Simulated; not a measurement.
**BeZn3Se4: a bulk modulus from differences**

It was reached by relaxing an invented guess, and it needn't be the stable form of this composition.

These are results of an electronic-structure code, DFT PBE, scalar-relativistic, plane waves, PAW, not measurements. Plane waves to 420 eV, an 8×8×8 mesh through Γ for the 8-atom cell and 0.02 eV Gaussian smearing; no spin polarisation.

```
Be Zn Se
1.0
    -2.79761    2.79761    5.57744
     2.79761   -2.79761    5.57744
     2.79761    2.79761   -5.57744
Be Zn Se
1 3 4
Direct
  0.00000 0.00000 0.00000
  0.25000 0.75000 0.50000
  0.75000 0.25000 0.50000
  0.50000 0.50000 0.00000
  0.35084 0.88509 0.00000
  0.11491 0.11491 0.46575
  0.64916 0.64916 0.53425
  0.88509 0.35084 0.00000
```

The cell was set to several volumes, with shape and atoms relaxed at each where symmetry leaves them free. Pressure is positive in compression, and energies count from the lowest row.

```csv
row,V (Å³/atom),P (GPa),ΔE (meV/atom),gap on mesh (eV)
1,19.207,10.28,75.0,2.33
2,19.862,?,?,?
3,20.517,4.31,16.7,2.02
4,21.171,1.98,3.9,1.88
5,21.826,0.00,0.0,1.74
6,22.481,-1.69,3.5,1.61
7,23.136,-3.13,13.5,1.49
8,24.009,-4.71,35.0,1.33
```

Task: Find B = −V·ΔP/ΔV from rows 4 and 6 and from rows 1 and 3, and from the two its slope B′ and its value B0 at zero pressure.

Result: Rows 4 and 6 give −(21.171 + 22.481)/2 × (-1.69 − (1.98))/(22.481 − 21.171) = 61.1 GPa at a mean pressure of 0.15 GPa. Rows 1 and 3 give −(19.207 + 20.517)/2 × (4.31 − (10.28))/(20.517 − 19.207) = 90.5 GPa at a mean pressure of 7.29 GPa. So B′ = (90.5 − 61.1)/(7.29 − (0.15)) = 4.12 and B0 = 61.1 − 4.12 × (0.15) = 60.5 GPa. A third-order Birch–Murnaghan fit to all the energies gives B0 = 60.9 GPa and B′ = 4.4.

Task: Estimate the pressure and energy of row 2.

Result: From row 5, V0 = 21.826 × (1 + (0.00)/60.5) = 21.826 Å³/atom. Murnaghan's form P = (B0/B′)·[(V0/V)^B′ − 1] gives (60.5/4.12) × [(21.826/19.862)^4.12 − 1] = 6.97 GPa; the computed pressure is 7.05 GPa, so the estimate is off by -0.08 GPa. The work of compression from row 3, with the mean of the two pressures, gives ΔE = 16.7 + (6.97 + 4.31)/2 × (20.517 − 19.862)/160.2 × 1000 = 39.8 meV/atom (1 eV/Å³ = 160.2 GPa); the computed value is 39.7 meV/atom.

Task: Fit the gap against pressure through the other rows and estimate it at the computed pressure of row 2.

Result: Over the 7 rows the mean pressure is 1.0057 GPa and the mean gap is 1.771 eV. The sums of products of deviations are S_xx = 155.9 and S_xy = 10.26, so the slope is 10.26/155.9 = 0.06581 (r = 0.99, rms misfit 0.04 eV). At 7.05 GPa the line gives 1.771 + (0.06581) × (7.05 − 1.0057) = 2.17 eV. The computed value is 2.17 eV, so the line is off by 0.00 eV, no more than the largest miss among the fitted rows (0.06 eV).

Kohn–Sham gaps at this level usually fall short of measured ones. All volumes keep the k mesh of the relaxed cell. A later test with randomly moved atoms came back to the same energy, though modes that don't fit the test's cell weren't probed.

Wall-clock times with 8 atoms in the input, where recorded: PBE cell relaxation (2 runs), 32 s to 4.1 min each; PBE fixed-volume relaxation (7 runs), 2 to 3.2 min each. They ran on one thread of Intel Xeon at 2.7 GHz. Launch command: `dft run input.yaml --threads 1 --pin off --max-ram 2560MiB --backend cpu --events-out ev --progress --plain --runs-dir out`. Each time covers all that its run computed. The hosts were shared with other jobs. The program was a development build.
